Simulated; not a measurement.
TlCl (rocksalt), relaxed with r2SCAN, was run in a PAW code under altered settings. All numbers are computed, without spin polarisation but where a row says otherwise.

```
CELL_PARAMETERS angstrom
0.00000 3.21636 3.21636
3.21636 0.00000 3.21636
3.21636 3.21636 0.00000
ATOMIC_POSITIONS crystal
Tl 0.00000 0.00000 0.00000
Cl 0.50000 0.50000 0.50000
```

The base run's other keys:
```yaml
kpoints:
  mp_grid: { grid: [4, 4, 4] }
hamiltonian:
  xc: hse06
scf:
  occupations: { method: fixed }
  n_extra_bands: 4
```

It takes 11 iterations with 1291 plane waves at 420 eV and 8 k points, and leaves a mean stress of +0.84 GPa. The gap over this mesh is 3.160 eV. It ran on 4 threads of Arm Neoverse N1 (shared host).

Outcomes, with energy and stress as changes against the base:
```
                                 setting    outcome  ΔF (meV/atom)  Δ mean stress (GPa)  gap on the mesh (eV)  iterations  wall time
        scf.exx.singularity: regularized  converged           +0.8                  0.0                 3.159          11      9.1 s
                    hamiltonian.xc: pbe0  converged              –                 -0.1                 3.831          11      8.8 s
PBE hybrid, exx coeff 0.2, omega 0.5 1/Å  converged              –                  0.0                 2.664          10      9.2 s
PBE hybrid, exx coeff 0.1, omega 0.3 1/Å  converged              –                 +0.1                 2.631           9      8.6 s
                      scf.mixing.ndim: 1  converged            0.0                  0.0                 3.160          13      9.2 s
```
A dash marks a value that wasn't obtained or can't be compared. Stress is positive in compression. The base took 9.3 s.

- hamiltonian.xc: pbe0. The mean stress moves by -0.1 GPa and the gap on the mesh by +0.671 eV (to 3.831). It's another functional on the same cell, so totals aren't comparable.
- PBE hybrid, exx coeff 0.2, omega 0.5 1/Å. That is 20 % exact exchange, screened with ω = 0.5 1/Å, against HSE06's 25 % screened at 0.208 1/Å. The mean stress moves by 0.0 GPa and the gap on the mesh by -0.496 eV (to 2.664). Totals of different functionals aren't comparable.
- PBE hybrid, exx coeff 0.1, omega 0.3 1/Å. That is 10 % exact exchange, screened with ω = 0.3 1/Å, against HSE06's 25 % screened at 0.208 1/Å. The mean stress moves by +0.1 GPa and the gap on the mesh by -0.528 eV (to 2.631). Totals of different functionals aren't comparable.

Within 1 meV an atom, 0.1 GPa and 0.005 eV of the base stay: scf.exx.singularity: regularized; scf.mixing.ndim: 1.

Spin-orbit coupling is left out; in compounds of Pb, Bi, Tl or Hg it can lower a gap by up to about 1 eV, split its edges or invert the bands.

The stress of a hybrid is loosely converged in these runs.

The meshes of the hybrids are coarse, so their gaps aren't converged to the digits shown.
